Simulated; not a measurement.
# PdOTe (Janus 1T monolayer): the band gap by level of theory

All numbers come from a plane-wave code. These are computed values for a non-magnetic cell that may be hypothetical; none is a measurement.

The cell is PdOTe as a Janus 1T monolayer; cell and atoms were relaxed with r2SCAN. The sheet's in-plane cell has a = 3.583 Å, b = 3.583 Å (γ = 120.0°), and its outermost atoms lie 2.30 Å apart along the normal. Pd has 3 O at 2.23 Å and 3 Te at 2.53 Å; O has 3 Pd at 2.23 Å; Te has 3 Pd at 2.53 Å.

```yaml
crystal:
  lattice:
    - [3.58300, 0.00000, 0.00000]
    - [-1.79150, 3.10297, 0.00000]
    - [0.00000, 0.00000, 29.60273]
  atoms:
    - { symbol: Pd, position: [0.00000, 0.00000, 0.31095] }
    - { symbol: O, position: [0.33333, 0.66667, 0.33939] }
    - { symbol: Te, position: [0.66667, 0.33333, 0.26174] }
```
The sheet repeats along a and b alone.

Relaxed lattice by functional, symmetry kept:

| functional | k mesh | a (Å) | thickness (Å) |
| --- | --- | --- | --- |
| PBE | 12×12×1 | 3.617 | 2.31 |
| r2SCAN | 12×12×1 | 3.583 | 2.30 |
| PBEsol | 12×12×1 | 3.480 | 2.43 |
| LDA | 12×12×1 | 3.453 | 2.39 |

Band edges at fixed r2SCAN geometry:

| level | k mesh | gap (eV) | kind | edges | least direct gap (eV) | rough cost |
| --- | --- | --- | --- | --- | --- | --- |
| LDA | 12×12×1 | none (overlap 0.13) | – | – | – | 50 core-seconds |
| PBE | 12×12×1 | none (overlap 0.12) | – | – | – | 60 core-seconds |
| PBE+SOC | 12×12×1 | none (overlap 0.24) | – | – | – | 4 core-minutes |
| r2SCAN | 12×12×1 | none (overlap 0.04) | – | – | – | 100 core-seconds |
| HSE06 | 6×6×1 | 0.43 | indirect | K–Γ (0.50) → K | 1.43 | 17 core-minutes |

All runs use a smearing of 0.02 eV.
Wave cutoffs: 420 eV, 500 eV (r2SCAN).
Points off the special ones are mesh points or PBE's searched band edges, reused at the other levels.
Costs come from shared machines and give only the order; PBE's includes the band path. The runs had 4 threads of Arm Neoverse N1, on a shared host.

With HSE06 the valence top lies at K–Γ (0.50 of the way from K) and the conduction bottom at K, 0.43 eV higher; the smallest vertical gap, at K–Γ (0.20 of the way from K), is 1.43 eV. With PBE+SOC the bands overlap by 0.24 eV (counted from 1, band 40 peaks at K–Γ (0.50 of the way from K) and band 41 bottoms out at K): no gap.

The levels disagree on the kind of gap: indirect with HSE06; no gap with LDA, PBE, PBE+SOC, r2SCAN.

Only the levels marked +SOC include spin-orbit coupling.

Overlapping bands make a metal at that level, for which these meshes are coarse; small forces, stresses and energy differences are uncertain. A small overlap in a semilocal functional can be an artefact that a hybrid or GW lifts.

The meshes of the hybrids are coarse, so their gaps aren't converged to the digits shown.

For some runs the program warns that the potential is rough where the density is thin, which bears on empty states near the vacuum.
